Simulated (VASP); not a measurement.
# VASP 6.6.1 run: GeSe

INCAR

```
IBRION = -1
EDIFF = 1E-7
ISMEAR = -1
NELM = 50
LASPH = .TRUE.
PREC = Accurate
LREAL = .FALSE.
NBANDS = 17
ENCUT = 520
GGA = PE
ISIF = 2
LWAVE = .FALSE.
NSW = 0
LCHARG = .FALSE.
SIGMA = 0.02
NELECT = 19.5
```

KPOINTS

```
KPOINTS created by Atomic Simulation Environment
0
Gamma
8 8 8
0 0 0
```

POSCAR

```
Ge Se
 1.0000000000000000
     0.0000000000000000    2.8671083767000001    2.8671083767000001
     2.8671083767000001    0.0000000000000000    2.8671083767000001
     2.8671083767000001    2.8671083767000001    0.0000000000000000
 Ge  Se
   1   1
Cartesian
  0.0000000000000000  0.0000000000000000  0.0000000000000000
  2.8671083766999996  2.8671083766999996  2.8671083766999996
```

The recommended PBE PAW datasets give the neutral cell 20 valence electrons.

Command

```
mpirun -np 1 vasp_std
```

Task: Predict the outcome of this run.

Result: It converged. Results: pressure -20.5 GPa.

OSZICAR

```
N       E                     dE             d eps       ncg     rms          rms(c)
DAV:   1     0.109386751076E+03    0.10939E+03   -0.92188E+03  1072   0.219E+03
DAV:   2     0.360742456577E+01   -0.10578E+03   -0.10121E+03  1082   0.443E+02
DAV:   3    -0.998978995560E+01   -0.13597E+02   -0.13446E+02  1145   0.990E+01
DAV:   4    -0.103488513459E+02   -0.35906E+00   -0.35881E+00  1170   0.162E+01
DAV:   5    -0.103537133106E+02   -0.48620E-02   -0.48617E-02  1184   0.224E+00    0.260E+00
DAV:   6    -0.103271401464E+02    0.26573E-01   -0.16660E-01  1271   0.434E+00    0.145E+00
DAV:   7    -0.103262647503E+02    0.87540E-03   -0.57259E-02  1202   0.117E+00    0.505E-01
DAV:   8    -0.103271323888E+02   -0.86764E-03   -0.11889E-02  1315   0.107E+00    0.122E-01
DAV:   9    -0.103268209951E+02    0.31139E-03   -0.16067E-03  1367   0.336E-01    0.529E-02
DAV:  10    -0.103268689652E+02   -0.47970E-04   -0.24888E-04  1264   0.140E-01    0.239E-02
DAV:  11    -0.103268706269E+02   -0.16617E-05   -0.29864E-05  1344   0.496E-02    0.413E-03
DAV:  12    -0.103268705814E+02    0.45540E-07   -0.26208E-06  1312   0.212E-02    0.207E-03
DAV:  13    -0.103268706828E+02   -0.10146E-06   -0.31292E-07  1170   0.428E-03    0.147E-03
DAV:  14    -0.103268705989E+02    0.83928E-07   -0.37629E-08   640   0.270E-03
   1 F= -.10326871E+02 E0= -.10325109E+02  d E =-.352389E-02
```

The cell is charged and sits in a uniform background.

On sound settings PBE gives a gap of 0.06 eV on its mesh and a pressure of -1.9 GPa for the intended cell.

Timing: the VASP run behind this (2 atoms in its input) took 23 s (wall time) on one MPI rank of Intel Xeon Platinum 8488C. The host was shared with other jobs, which can slow a run.
